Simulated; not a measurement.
This run works on a proposed trial structure, not on a known crystal.

Input and command of a plane-wave DFT calculation:

```yaml
crystal:
  lattice:
    - [6.2679190765, 0.0, 0.0]
    - [0.0, 6.2679190765, 0.0]
    - [0.0, 0.0, 6.3576263229]
  atoms:
    - { symbol: Al, position: [0.5, 0.0, 0.5] }
    - { symbol: Al, position: [0.0, 0.5, 0.5] }
    - { symbol: Al, position: [0.343786753, 0.656213247, 0.2371903979] }
    - { symbol: Al, position: [0.343786753, 0.656213247, 0.7628096021] }
    - { symbol: Al, position: [0.656213247, 0.343786753, 0.7628096021] }
    - { symbol: Al, position: [0.656213247, 0.343786753, 0.2371903979] }
    - { symbol: Al, position: [0.0, 0.5, 0.0] }
    - { symbol: Al, position: [0.5, 0.0, 0.0] }
    - { symbol: Al, position: [0.843786753, 0.843786753, 0.2628096021] }
    - { symbol: Al, position: [0.156213247, 0.156213247, 0.2628096021] }
    - { symbol: Al, position: [0.843786753, 0.843786753, 0.7371903979] }
    - { symbol: Al, position: [0.156213247, 0.156213247, 0.7371903979] }
    - { symbol: Fe, position: [0.1547601982, 0.8452398018, 0.5] }
    - { symbol: Fe, position: [0.8452398018, 0.1547601982, 0.5] }
    - { symbol: Fe, position: [0.3452398018, 0.3452398018, 0.0] }
    - { symbol: Fe, position: [0.6547601982, 0.6547601982, 0.0] }
basis:
  ecutwfc: 420
kpoints:
  mp_grid: { grid: [6, 6, 6] }
hamiltonian:
  xc: pbe
scf:
  occupations: { method: gaussian, width: 0.01 }
output:
  forces: true
  stress: true
  eigenvalues: true
relax:
  adjacent_minimum: "off"
  f_tol: 0.01
  max_steps: 80
  cell: { stress_tol: 0.05 }
```

```bash
dft run input.yaml --threads 1 --pin off --max-ram 2560MiB --backend cpu --events-out ev --progress --plain --runs-dir out
```

Processor: Intel(R) Xeon(R) Gold 6455B (Sapphire Rapids), 1 thread, on a host shared with other jobs.

Q: How long does it run, and how much memory does it take?

A: About 90 s, peak memory 0.81 GiB. It solves 66 bands at 40 k points (after reduction by symmetry) with about 4945 plane waves (on the last cell), in 28 SCF iterations over 4 ionic steps.
